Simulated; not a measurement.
**NiO, rocksalt type: relaxing cell and atoms**

Wanted: the geometry at rest of NiO, rocksalt type (a structure type of another compound, with these elements put in), relaxing cell and atoms, and its electronic structure there.

All numbers below are computed with an electronic-structure code (DFT, r2SCAN, collinear spin, plane waves, PAW).

### 1 The cell

It takes space group Fm-3m (No. 225, cubic). The conventional cell has a = 4.225 Å, b = 4.225 Å, c = 4.225 Å, α = 90.00°, β = 90.00°, γ = 90.00°. Around Ni (site symmetry m-3m) lie 6 O at 2.11 Å. O (site symmetry m-3m) has 6 Ni at 2.11 Å as nearest neighbours.

Coordinates:

```xyz
4
Lattice="4.2249 2.1125 2.1125 2.1125 4.2249 2.1125 2.1125 2.1125 4.2249" Properties=species:S:1:pos:R:3 pbc="T T T"
Ni    0.0000    0.0000    0.0000
Ni    4.2249    4.2249    4.2249
O     2.1125    2.1125    2.1125
O     6.3374    6.3374    6.3374
```

It starts from an earlier solution of the starting cell (checkpoint.read).

### 2 The walk to rest

The input, input.yaml:

```yaml
crystal:
  lattice:
    - [4.22491058, 2.11245529, 2.11245529]
    - [2.11245529, 4.22491058, 2.11245529]
    - [2.11245529, 2.11245529, 4.22491058]
  atoms:
    - { symbol: Ni, position: [0.0, 0.0, 0.0], spin: 2.0 }
    - { symbol: Ni, position: [0.5, 0.5, 0.5], spin: -2.0 }
    - { symbol: O, position: [0.25, 0.25, 0.25] }
    - { symbol: O, position: [0.75, 0.75, 0.75] }
kpoints:
  mp_grid: { grid: [7, 7, 7], shift: [0, 0, 0] }
magnetization:
  spin_polarized: true
scf:
  occupations: { method: fermi_dirac, width: 0.0235 }
  lower_state_search: "off"
hamiltonian:
  pseudopotentials: { kind: paw }
  xc: r2scan
basis:
  ecutwfc: 500
  fft_grid_basis: typed
relax:
  max_steps: 60
  cell: { p_target: 0.0 }
  f_tol: 0.03
output:
  forces: true
  stress: true
  eigenvalues: true
  bader: true
  populations: true
  elf: true
  write_potential: true
  volumetric_format: npy
  dos:
    e_range: [-12, 8]
    de: 0.05
    projected: { site_lists: { Ni: [Ni], O: [O] } }
checkpoint:
  read: saved_state
```

The run is started by

```bash
$ dft run input.yaml --threads 2 --pin off --max-ram 4096MiB --backend cpu --events-out ev --progress --plain --runs-dir out
```

What it wrote (excerpt; [...] marks lines left out):

```text
Warning: RAYON_NUM_THREADS=2 ignored (pool sized by the plan → 2); use --threads N
[...]
Pseudopotentials: kind: paw
Pseudopotential: Ni, paw, valence charge 18, recommended cutoff 500 eV (meta_gga), Ni.paw
Pseudopotential: O, paw, valence charge 6, recommended cutoff 500 eV (meta_gga), O.paw
Functional definition: r2SCAN
[...]
Crystal: 4 atoms, lattice volume = 37.707 Å³
Basis set: ecut = 500 eV, 1007 PW (Γ), exchange–correlation on 160×160×160 points (64 copies of the dense FFT grid, shifted against one another)
Bands: 32, of which v1, the nominal top of the filled ones, is band 24 counted from 1 (23 counted from 0)
Symmetry: 12 space group operations
Space group: R-3m (ITA 166), of the structure as read, at distance tolerance 3.4e-5 Å
Magnetic group: BNS 166.102 (UNI 1332), of the structure as read, at distance tolerance 3.4e-5 Å
k-points: 44 of 343
[...]
Starting moments: Σ|m| = 4 μB on 2 of 4 sites; this step starts from the density that it was given
[...]
the translation (0.5, 0.5, 0.5) carries every atom to within crystal.symmetry.tolerance of an atom of its element with the starting moment reversed, but both spin channels are solved: the run starts from a saved state that isn't shown to keep it, or this solve from the single point that [...]
SCF iter   1: F=-12827.089892 eV  HF=-12825.033178 eV  |F-HF|=2.06e0  |Δ(HF+E_count)|=         —  Δρ=3.58e-2 (↑3.58e-2 ↓3.58e-2)  dr2=4.20e-2  dr2_τ=9.77e-3  dr2_m=2.74e-1  M=0.000 μB ∫|m|=3.465 μB  β_m=0.30  ethr=8.74e-5  ⟨swp⟩=2.1  Hψ=17159  notcnv=0
[...]
spin-set hold released at iteration 7 (site moments contracting): the magnetisation degrees of freedom join the quasi-Newton model from the next iteration; the mixer history was flushed
[...]
relax step   1: F+E_penalty+E_count = -12827.16926996 eV  Δ(F+E_penalty+E_count) = +0.000e0 eV  max|allowed force component| = 9.295e-8 eV/Å  Δτ_max = 0.0000 Å  P = -8.767 GPa  Ω = 37.707 Å³  (11 SCF iters, dr2 threshold 1.00e-7 eV, accepted)
[...]
relax step   2: F+E_penalty+E_count = -12827.20768658 eV  Δ(F+E_penalty+E_count) = -3.842e-2 eV  max|allowed force component| = 1.456e-7 eV/Å  Δτ_max = 0.0000 Å  P = -4.214 GPa  Ω = 36.806 Å³  energy of the carried Pulay correction = +1.471e-3 eV  (8 SCF iters, dr2 threshold 4.00e-7 eV, accepted)
[...]
the translation (0.5, 0.5, 0.5) carries every atom to within crystal.symmetry.tolerance of an atom of its element with the starting moment reversed, but both spin channels are solved: the run starts from a saved state that isn't shown to keep it, or this solve from the single point that [...]
SCF iter   6: F=-12827.218870 eV  HF=-12827.218869 eV  |F-HF|=8.28e-7  |Δ(HF+E_count)|=   3.33e-5  Δρ=5.84e-5 (↑5.84e-5 ↓5.83e-5)  dr2=7.16e-7  dr2_τ=1.53e-8  dr2_m=8.52e-7  M=0.000 μB ∫|m|=3.458 μB  β_m=0.30  ethr=2.08e-8  ⟨swp⟩=2.0  Hψ=4876  notcnv=0  κ⁻¹=1.7e-5(r=5)
```

### 3 The output, continued

Output, continued (excerpt; [...] marks lines left out):

```text
SCF iter   7: F=-12827.218871 eV  HF=-12827.218870 eV  |F-HF|=3.63e-7  |Δ(HF+E_count)|=   6.82e-7  Δρ=3.83e-5 (↑3.83e-5 ↓3.83e-5)  dr2=1.84e-7  dr2_τ=5.94e-9  dr2_m=4.17e-7  M=0.000 μB ∫|m|=3.458 μB  β_m=0.30  ethr=8.33e-10  ⟨swp⟩=10.2  Hψ=20183  notcnv=0  κ⁻¹=5.6e-6(r=6)
[...]
relax step   3: F+E_penalty+E_count = -12827.21887064 eV  Δ(F+E_penalty+E_count) = -1.118e-2 eV  max|allowed force component| = 3.487e-7 eV/Å  Δτ_max = 0.0000 Å  P = +0.347 GPa  Ω = 36.010 Å³  energy of the carried Pulay correction = +2.801e-3 eV  (8 SCF iters, dr2 threshold 4.00e-7 eV, accepted)
[...]
relax step   4: F+E_penalty+E_count = -12827.21883649 eV  Δ(F+E_penalty+E_count) = +3.415e-5 eV  max|allowed force component| = 2.305e-7 eV/Å  Δτ_max = 0.0000 Å  P = -0.001 GPa  Ω = 36.067 Å³  energy of the carried Pulay correction = +2.704e-3 eV  (5 SCF iters, dr2 threshold 3.44e-7 eV, accepted)
[...]
    - [2.072532907425659, 2.072532907425659, 4.156865105858457]
  atoms:
    - { symbol: Ni, position: [-3.059164668184142e-25, 8.565661140448076e-26, 1.3460324388789233e-25] }
    - { symbol: Ni, position: [0.5000000000000001, 0.5000000000000001, 0.5000000000000004] }
    - { symbol: O, position: [0.24999999800094624, 0.24999999800094624, 0.2499999980009464] }
    - { symbol: O, position: [0.7500000019990541, 0.7500000019990541, 0.7500000019990547] }
--- Löwdin populations: 4 sites ---
  site symbol       q [e]    m [muB]
     0     Ni     16.8474     1.5435
     1     Ni     16.8474    -1.5435
     2      O      7.0451     0.0000
     3      O      7.0451     0.0000
  spilling = 0.004478 (of n_electrons = 48.000000)
--- Bader charges: 4 sites ---
  site symbol  charge [e]  shift [e]    m [muB]
     0     Ni      1.2540     0.0048     1.5821
     1     Ni      1.2540     0.0048    -1.5821
     2      O     -1.2540     0.0048     0.0000
     3      O     -1.2540     0.0048     0.0000
  estimated error of the sums over rays = 3.9e-4 e
```

Wall time 56 s (2 threads of Arm Neoverse V2, shared host); peak memory 0.72 GiB.

Relaxation path:

```csv
step,energy from step 1 (eV/cell),largest force component (eV/Å),pressure (GPa),volume (Å³)
1,0.0000,0.0000,-8.77,37.71
2,-0.0384,0.0000,-4.21,36.81
3,-0.0496,0.0000,0.35,36.01
4,-0.0496,0.0000,0.00,36.07
5,-0.0469,0.0000,-0.02,36.07
```

Step 1 is the start. Step 5 repeats the geometry before on a plane-wave basis chosen anew for that cell, so the energy can jump there without any move; the table keeps such jumps.

| input's cell | before | after | change |
| --- | --- | --- | --- |
| a (Å) | 5.174 | 5.086 | -1.7 % |
| b (Å) | 5.174 | 5.086 | -1.7 % |
| c (Å) | 5.174 | 5.086 | -1.7 % |
| α (°) | 33.56 | 33.69 | +0.13° |
| β (°) | 33.56 | 33.69 | +0.13° |
| γ (°) | 33.56 | 33.69 | +0.13° |
| volume (Å³/atom) | 9.43 | 9.02 | -4.3 % |

### 4 States by energy

States per cell by energy window, from dos.tsv and pdos.tsv (tetrahedra; eV from the Fermi level):

```csv
from,to,total,up,down,Ni d,O p
-9.0,-8.0,0.33,0.17,0.17,0.06,0.21
-8.0,-7.0,2.81,1.40,1.40,0.49,1.94
-7.0,-6.0,3.60,1.80,1.80,1.38,2.08
-6.0,-5.0,3.53,1.76,1.76,1.22,2.21
-5.0,-4.0,1.66,0.83,0.83,0.48,1.15
-4.0,-3.0,1.74,0.87,0.87,1.54,0.18
-3.0,-2.0,7.52,3.76,3.76,6.26,1.11
-2.0,-1.0,6.82,3.41,3.41,5.21,1.48
-1.0,0.0,0.00,0.00,0.00,0.00,0.00
0.0,1.0,0.00,0.00,0.00,0.00,0.00
1.0,2.0,3.06,1.53,1.53,2.42,0.48
2.0,3.0,0.96,0.48,0.48,0.72,0.20
3.0,4.0,0.09,0.05,0.05,0.00,0.01
4.0,5.0,0.18,0.09,0.09,0.00,0.04
```

On the mesh the valence top lies at -1.26 eV and the conduction bottom at 1.26 eV on this scale.

### 5 Charges and moments

Gathered by element (positive charge: electrons given up): Löwdin charges also hold the electrons that the projection spills.

```csv
element,atoms,Bader charge (e),Bader volume (Å³),Löwdin charge (e),"Bader moment, size (μB)"
Ni,2,+1.25,8.3,+1.15,1.58
O,2,-1.25,9.8,-1.04,0.00
```

Löwdin charges rest on a small set of atomic orbitals that misses 0.4 % of the electrons, so they need not add up to the cell's charge and can differ from Bader's even in sign.

The main site moments: Ni1 up, Ni2 down.

### 6 Real-space fields

Maps in the plane spanned by b and c at height 0.000 along a (axes of the input's cell), one cell: b runs left to right (15 points from zero), c bottom to top (15 points), 34° apart. These are the smooth PAW fields, not the true ones near the nuclei.

Valence density. Values in e/Å³, 15 rows by 15 columns:
```
22.20 42.60 11.40  1.20  0.30  0.27  0.29  0.24  0.18  0.14  0.12  0.12  0.14  0.36  3.01
 2.32 11.40 16.20  3.92  0.56  0.35  0.46  0.49  0.36  0.22  0.14  0.10  0.10  0.13  0.36
 0.32  1.20  3.92  4.36  1.19  0.38  0.49  0.79  0.81  0.50  0.25  0.14  0.10  0.10  0.14
 0.18  0.30  0.56  1.19  1.08  0.42  0.37  0.73  1.25  1.15  0.59  0.27  0.14  0.10  0.12
 0.17  0.27  0.35  0.38  0.42  0.35  0.26  0.42  0.98  1.64  1.31  0.59  0.25  0.14  0.12
 0.17  0.29  0.46  0.49  0.37  0.26  0.19  0.22  0.46  1.09  1.64  1.15  0.50  0.22  0.14
 0.15  0.24  0.49  0.79  0.73  0.42  0.22  0.15  0.21  0.46  0.98  1.25  0.81  0.36  0.18
 0.15  0.18  0.36  0.81  1.25  0.98  0.46  0.21  0.15  0.22  0.42  0.73  0.79  0.49  0.24
 0.17  0.14  0.22  0.50  1.15  1.64  1.09  0.46  0.22  0.19  0.26  0.37  0.49  0.46  0.29
 0.17  0.12  0.14  0.25  0.59  1.31  1.64  0.98  0.42  0.26  0.35  0.42  0.38  0.35  0.27
 0.18  0.12  0.10  0.14  0.27  0.59  1.15  1.25  0.73  0.37  0.42  1.08  1.19  0.56  0.30
 0.32  0.14  0.10  0.10  0.14  0.25  0.50  0.81  0.79  0.49  0.38  1.19  4.36  3.92  1.20
 2.32  0.36  0.13  0.10  0.10  0.14  0.22  0.36  0.49  0.46  0.35  0.56  3.92 16.20 11.40
22.20  3.01  0.36  0.14  0.12  0.12  0.14  0.18  0.24  0.29  0.27  0.30  1.20 11.40 42.60
61.10 22.20  2.32  0.32  0.18  0.17  0.17  0.15  0.15  0.17  0.17  0.18  0.32  2.32 22.20
```

Spin density. Values in e/Å³, 15 rows by 15 columns:
```
 2.05  4.53  1.78  0.19  0.00 -0.01  0.00  0.01  0.01  0.01  0.00  0.00  0.00 -0.01 -0.02
 0.12  1.78  1.37  0.74  0.09 -0.01 -0.01  0.01  0.01  0.01  0.00  0.00  0.00  0.00 -0.01
 0.00  0.19  0.74  0.25  0.19  0.02 -0.02  0.00  0.01  0.01  0.01  0.01  0.00  0.00  0.00
 0.00  0.00  0.09  0.19  0.06  0.03 -0.01 -0.01  0.01  0.02  0.01  0.01  0.01  0.00  0.00
 0.00 -0.01 -0.01  0.02  0.03  0.01  0.00 -0.01  0.00  0.02  0.02  0.01  0.01  0.00  0.00
 0.01  0.00 -0.01 -0.02 -0.01  0.00  0.00 -0.01 -0.01  0.01  0.02  0.02  0.01  0.01  0.01
 0.01  0.01  0.01  0.00 -0.01 -0.01 -0.01 -0.01 -0.01 -0.01  0.00  0.01  0.01  0.01  0.01
 0.01  0.01  0.01  0.01  0.01  0.00 -0.01 -0.01 -0.01 -0.01 -0.01 -0.01  0.00  0.01  0.01
 0.01  0.01  0.01  0.01  0.02  0.02  0.01 -0.01 -0.01  0.00  0.00 -0.01 -0.02 -0.01  0.00
 0.00  0.00  0.00  0.01  0.01  0.02  0.02  0.00 -0.01  0.00  0.01  0.03  0.02 -0.01 -0.01
 0.00  0.00  0.00  0.01  0.01  0.01  0.02  0.01 -0.01 -0.01  0.03  0.06  0.19  0.09  0.00
 0.00  0.00  0.00  0.00  0.01  0.01  0.01  0.01  0.00 -0.02  0.02  0.19  0.25  0.74  0.19
 0.12 -0.01  0.00  0.00  0.00  0.00  0.01  0.01  0.01 -0.01 -0.01  0.09  0.74  1.37  1.78
 2.05 -0.02 -0.01  0.00  0.00  0.00  0.01  0.01  0.01  0.00 -0.01  0.00  0.19  1.78  4.53
 6.70  2.05  0.12  0.00  0.00  0.00  0.01  0.01  0.01  0.01  0.00  0.00  0.00  0.12  2.05
```

Atoms within 0.2 Å of the plane, in fractions of b and c: Ni at (0.00, 0.00).

### 7 Results

| quantity | value |
| --- | --- |
| moves | 3 |
| energy gained | 12.4 meV/atom |
| largest move | 0.00 Å |
| space group (0.01 Å), before / after | Fm-3m / R-3m |
| cell | a = 5.086 Å, b = 5.086 Å, c = 5.086 Å, α = 33.69°, β = 33.69°, γ = 33.69° |
| volume | 9.02 Å³/atom (-4.3 %) |
| pressure at the end | -0.02 GPa |
| formation energy (elements from separate runs) | -1.17 eV/atom |
| gap (mesh) | 2.52 eV, indirect |
| least direct gap | 2.67 eV |
| Bader charges | Ni +1.25, O -1.25 e |
| net moment | 0.00 μB per cell |
| largest moment | 1.58 μB on Ni (Bader basin) |

In words: The volume shrank by 4.3 %, and the atoms end where they began within the cell; the energy fell by 12.4 meV per atom. Within 0.01 Å the space group went from Fm-3m to R-3m. There is a gap of 2.52 eV, with the least direct gap at 2.67 eV; within 0.7 eV of the edges the states project mainly on Ni d (76 %) and O p (22 %) below and Ni d (79 %) and O p (16 %) above. Spin sits mostly on Ni (1.58 μB); the arrangement is compensated, with 0.00 μB net per cell. Set against separate runs on the elements (Ni fcc, O2 molecule), it forms at -1.17 eV per atom, so it holds against falling apart into elements.

Keep in mind: one start, so the state may not be the lowest; gaps of Fe, Co and Ni magnets can come out low on these datasets.
